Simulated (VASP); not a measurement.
# CoH6 (Im-3m) in VASP: notebook, part 4 of 4

VASP 6.6.1.

## (6) Single point, PBE, collinear spin, typed start (species swapped into the RhF6 type (Im-3m, No. 229))

INCAR reads:

```
  ALGO = Normal
  EDIFF = 1E-6
  ENCUT = 520
  GGA = PE
  ISIF = 2
  ISMEAR = 0
  ISPIN = 2
  LASPH = T
  LCHARG = F
  LMAXMIX = 4
  LORBIT = 11
  LREAL = F
  LWAVE = F
  MAGMOM = 3 0 0 0 0 0 0
  NBANDS = 20
  NELM = 150
  PREC = Accurate
  SIGMA = 0.1
```

KPOINTS reads:

```
k-points
0
Gamma
  4 4 4
```

POSCAR reads:

```
CoH6
1.0
   -2.6680123000      2.6680123000      2.6680123000
    2.6680123000     -2.6680123000      2.6680123000
    2.6680123000      2.6680123000     -2.6680123000
Co H
1 6
Direct
    0.0000000000      0.0000000000      0.0000000000
    0.0000000000      0.2913928600      0.2913928600
    0.0000000000      0.7086071400      0.7086071400
    0.2913928600      0.0000000000      0.2913928600
    0.7086071400      0.0000000000      0.7086071400
    0.2913928600      0.2913928600      0.0000000000
    0.7086071400      0.7086071400      0.0000000000
```

Potentials or basis: VASP PAW PBE potentials, release 64 (Co, H).

On the command line:

```bash
$ cat potpaw_PBE.64/Co/POTCAR potpaw_PBE.64/H/POTCAR > POTCAR
$ mpirun -np 1 vasp_std > vasp.out
```

OUTCAR:

```text
EDIFF = 1E-6
   ENCUT = 520
   GGA = PE
   ISIF = 2
   ISMEAR = 0
   ISPIN = 2
   LASPH = T
   LORBIT = 11
   LREAL = F
   NELM = 150
   PREC = Accurate

 ion  position               nearest neighbor table
   1  0.000  0.000  0.000-   2 1.55   3 1.55   4 1.55   5 1.55   6 1.55   7 1.55
   2  0.000  0.291  0.291-   1 1.55
   3  0.000  0.709  0.709-   1 1.55
   4  0.291  0.000  0.291-   1 1.55
   5  0.709  0.000  0.709-   1 1.55
   6  0.291  0.291  0.000-   1 1.55
   7  0.709  0.709  0.000-   1 1.55

  LATTYP: Found a body centered cubic cell.
 ALAT       =     5.3360246000

  Lattice vectors:

 A1 = (  -2.6680123000,   2.6680123000,   2.6680123000)
 A2 = (   2.6680123000,  -2.6680123000,   2.6680123000)
 A3 = (   2.6680123000,   2.6680123000,  -2.6680123000)

Analysis of symmetry for initial positions (statically):
=====================================================================
 Subroutine PRICEL returns:
 Original cell was already a primitive cell.

 Routine SETGRP: Setting up the symmetry group for a
 body centered cubic supercell.

 Subroutine GETGRP returns: Found 48 space group operations
 (whereof 48 operations were pure point group operations)
 out of a pool of 48 trial point group operations.

The static configuration has the point symmetry O_h .

Analysis of symmetry for dynamics (positions and initial velocities):
=====================================================================
 Subroutine PRICEL returns:
 Original cell was already a primitive cell.

 Routine SETGRP: Setting up the symmetry group for a
 body centered cubic supercell.

 Subroutine GETGRP returns: Found 48 space group operations
 (whereof 48 operations were pure point group operations)
 out of a pool of 48 trial point group operations.

The dynamic configuration has the point symmetry O_h .

Analysis of structural, dynamic, and magnetic symmetry:
=====================================================================
 Subroutine PRICEL returns:
 Original cell was already a primitive cell.

 Routine SETGRP: Setting up the symmetry group for a
 body centered cubic supercell.

 Subroutine GETGRP returns: Found 48 space group operations
 (whereof 48 operations were pure point group operations)
 out of a pool of 48 trial point group operations.

The overall configuration has the point symmetry O_h .

 Subroutine INISYM returns: Found 48 space group operations
 (whereof 48 operations are pure point group operations),
 and found     1 'primitive' translations

----------------------------------------------------------------------------------------

                                     Primitive cell

  volume of cell :      75.9667

  direct lattice vectors                    reciprocal lattice vectors
    -2.668012300  2.668012300  2.668012300     0.000000000  0.187405433  0.187405433
     2.668012300 -2.668012300  2.668012300     0.187405433  0.000000000  0.187405433
     2.668012300  2.668012300 -2.668012300     0.187405433  0.187405433  0.000000000

  length of vectors
     4.621132859  4.621132859  4.621132859     0.265031305  0.265031305  0.265031305

[... 82 lines left out ...]
   TEBEG  =    0.0;   TEEND  =   0.0 temperature during run
   PSTRESS=    0.0 pullay stress
   NELECT =      15.0000    total number of electrons
   NUPDOWN=      -1.0000    fix difference up-down
   EMIN   =  10.00;   EMAX   =-10.00  energy-range for DOS
   EFERMI =   0.00;   METHOD = LEGACY
   ISMEAR =     0;   SIGMA  =   0.10  broadening in eV -4-tet -1-fermi 0-gaus
   EFERMI_NEDOS =   21; number of points for ismear=-14 and -15
   IALGO  =     38    algorithm
   IMIX   =      4    mixing-type and parameters
     AMIX     =   0.40;   BMIX     =  1.00
     AMIX_MAG =   1.60;   BMIX_MAG =  1.00
  volume/ion in A,a.u.               =      10.85        73.24
  Fermi-wavevector in a.u.,A,eV,Ry     =   0.953303  1.801481 12.364781  0.908786
  Thomas-Fermi vector in A             =   2.081945
   LORBIT       =     11    0 simple, 1 ext, 2 COOP (PROOUT), +10 PAW based schemes
   GGA     = PE    functional components
   LHFCALC =     F    Hartree Fock is set to
   AEXX    =    0.0000 exact exchange contribution
   IVDW    =     0    specifies the selected vdW correction
   LEPSILON=     F    determine dielectric tensor
   LRPA    =     F    only Hartree local field effects (RPA)
 spin polarized calculation
 Gauss-broadening in eV      SIGMA  =   0.10
  energy-cutoff  :      520.00
  volume of cell :       75.97
 maximum number of plane-waves:      2093
 NGX is ok and might be reduce to    36
   NGX = 17   NGY = 17   NGZ = 17

 number of electron      14.9999996 magnetization       2.9941811

 Free energy of the ion-electron system (eV)
  ---------------------------------------------------
  ext. energy  EPLUGINS =         0.00000000
  ---------------------------------------------------
  free energy    TOTEN  =       -19.71863394 eV

  energy without entropy =      -19.66076678  energy(sigma->0) =      -19.68970036

 E-fermi :  -3.0407     XC(G=0):  -7.2277

 val. band max:       -3.0522826653   @ k =  -0.2500   0.2500   0.2500
 cond. band min:      -3.0174947567   @ k =   0.2500   0.0000   0.0000
 fundamental gap:      0.0347879086
 Fermi energy:        -3.0407138208

 spin component 1

 k-point     1 :       0.0000    0.0000    0.0000
  band No.  band energies     occupation
      1      -9.0362      1.00000
      2      -6.5406      1.00000
      3      -6.5405      1.00000
      4      -4.7297      1.00000
      5      -4.7297      1.00000
      6      -4.7296      1.00000
[... 152 lines left out ...]
      5      -4.6600      1.00000
      6      -4.6599      1.00000
[... 11 lines left out ...]
     18      11.7168      0.00000
     19      13.1949      0.00000
 Fermi energy:        -3.0407138208

 spin component 2

 k-point     1 :       0.0000    0.0000    0.0000
  band No.  band energies     occupation
      1      -8.0856      1.00000
      2      -5.6367      1.00000
      3      -5.6367      1.00000
      4      -3.0987      0.79373
      5      -3.0987      0.79371
      6      -3.0986      0.79370
[... 152 lines left out ...]
      5      -3.0077      0.32048
      6      -3.0077      0.32048
[... 11 lines left out ...]
     18      12.4428      0.00000
     19      13.6096      0.00000
 [bands above 19 left out]

------------------------ aborting loop because EDIFF is reached ----------------------------------------

  FORCE on cell =-STRESS in cart. coord.  units (eV):
  Direction    XX          YY          ZZ          XY          YZ          ZX
  --------------------------------------------------------------------------------------
  -------------------------------------------------------------------------------------
  Total       -0.9765898     -0.9765898     -0.9765898     -0.0000000      0.0000000      0.0000000
  in kB      -20.5967790    -20.5967790    -20.5967790     -0.0000000      0.0000000      0.0000000
  external PRESSURE =     -20.5967790 kB  Pullay stress =       0.0000000 kB

 VOLUME and BASIS-vectors are now :
 -----------------------------------------------------------------------------
  energy-cutoff  :      520.00
  volume of cell :       75.97
      direct lattice vectors                 reciprocal lattice vectors
    -2.668012300  2.668012300  2.668012300     0.000000000  0.187405433  0.187405433
     2.668012300 -2.668012300  2.668012300     0.187405433  0.000000000  0.187405433
     2.668012300  2.668012300 -2.668012300     0.187405433  0.187405433  0.000000000

 POSITION                                       TOTAL-FORCE (eV/Angst)
 -----------------------------------------------------------------------------------
      0.00000      0.00000      0.00000         0.000000      0.000000     -0.000000
      1.55488      0.00000      0.00000         0.217285      0.000000     -0.000000
      3.78115      0.00000      0.00000        -0.217285      0.000000     -0.000000
      0.00000      1.55488      0.00000         0.000000      0.217285     -0.000000
      0.00000      3.78115      0.00000         0.000000     -0.217285     -0.000000
      0.00000      0.00000      1.55488         0.000000      0.000000      0.217285
      0.00000      0.00000      3.78115         0.000000      0.000000     -0.217285
 -----------------------------------------------------------------------------------
    total drift:                                0.000000     -0.000000     -0.000000

  FREE ENERGIE OF THE ION-ELECTRON SYSTEM (eV)
  ---------------------------------------------------
  free  energy   TOTEN  =       -19.7186339369 eV

  energy  without entropy=      -19.6607667778  energy(sigma->0) =      -19.68970036

 total charge

# of ion       s       p       d       tot
------------------------------------------
    1        0.593   0.704   7.161   8.458
    2        0.466   0.012   0.000   0.477
    3        0.466   0.012   0.000   0.477
    4        0.466   0.012   0.000   0.477
    5        0.466   0.012   0.000   0.477
    6        0.466   0.012   0.000   0.477
    7        0.466   0.012   0.000   0.477
--------------------------------------------------
tot          3.386   0.775   7.161  11.323

 magnetization (x)

# of ion       s       p       d       tot
------------------------------------------
    1        0.003   0.321   1.238   1.562
    2        0.117   0.002   0.000   0.119
    3        0.117   0.002   0.000   0.119
    4        0.117   0.002   0.000   0.119
    5        0.117   0.002   0.000   0.119
    6        0.117   0.002   0.000   0.119
    7        0.117   0.002   0.000   0.119
--------------------------------------------------
tot          0.706   0.331   1.238   2.276
```

It took 45 s on 1 thread of AMD EPYC 9R14 (Zen 4), shared host; peak memory 0.2 GiB.

What came out:

* Free energy: -19.7186 eV
* Pressure: -2.1 GPa
* Largest force: 0.217 eV/Å
* Band gap on the k mesh: none (metal or under the smearing width)
* Net moment: 2.99 μB per cell
* Site moments: Co +1.56; H +0.12 μB
* Valence electrons inside the program's atomic spheres: Co 8.46; H 0.48

Forces in eV/Å, atoms in the order of the input:
```
Co   0.000  0.000  0.000
H    0.217  0.000  0.000
H   -0.217  0.000  0.000
H    0.000  0.217  0.000
H    0.000 -0.217  0.000
H    0.000  0.000  0.217
H    0.000  0.000 -0.217
```

Caveat: the k mesh is coarse (spacing up to 0.42 Å⁻¹), so the values aren't converged.

## (7) The runs side by side

| task | cell | k mesh | cutoff (eV) | mesh quality | gap on the mesh (eV) | pressure (GPa) | moment (μB) | relaxed volume (Å³/atom) | largest force (eV/Å) |
| --- | --- | --- | --- | --- | --- | --- | --- | --- | --- |
| single point | species swapped into the RhF6 type (Im-3m, No. 229) | 12 × 12 × 12 | 520 | not flagged | none | -0.2 | 1.41 | - | 0.03 |
| relaxation of cell and atoms | relaxed from: species swapped into the RhF6 type (Im-3m, No. 229) | 12 × 12 × 12 | 600 | not flagged | none | 0.0 | 1.42 | 6.22 | - |
| single point | species swapped into the RhF6 type (Im-3m, No. 229) | 6 × 6 × 6 | 520 | not flagged | none | -0.1 | 1.12 | - | - |
| relaxation of cell and atoms | relaxed from: species swapped into the RhF6 type (Im-3m, No. 229) | 6 × 6 × 6 | 600 | not flagged | none | -0.1 | 1.14 | 6.07 | - |
| single point | species swapped into the RhF6 type (Im-3m, No. 229) | 4 × 4 × 4 | 520 | coarse | none | -2.1 | 2.99 | - | 0.22 |

Alike in all rows: level PBE; potentials or basis VASP PAW PBE potentials, release 64 (Co, H); spin collinear, typed start; smearing gaussian 0.1 eV.

Caveats: some runs use coarse meshes.

Absolute energies hang on the potentials; compare differences alone.
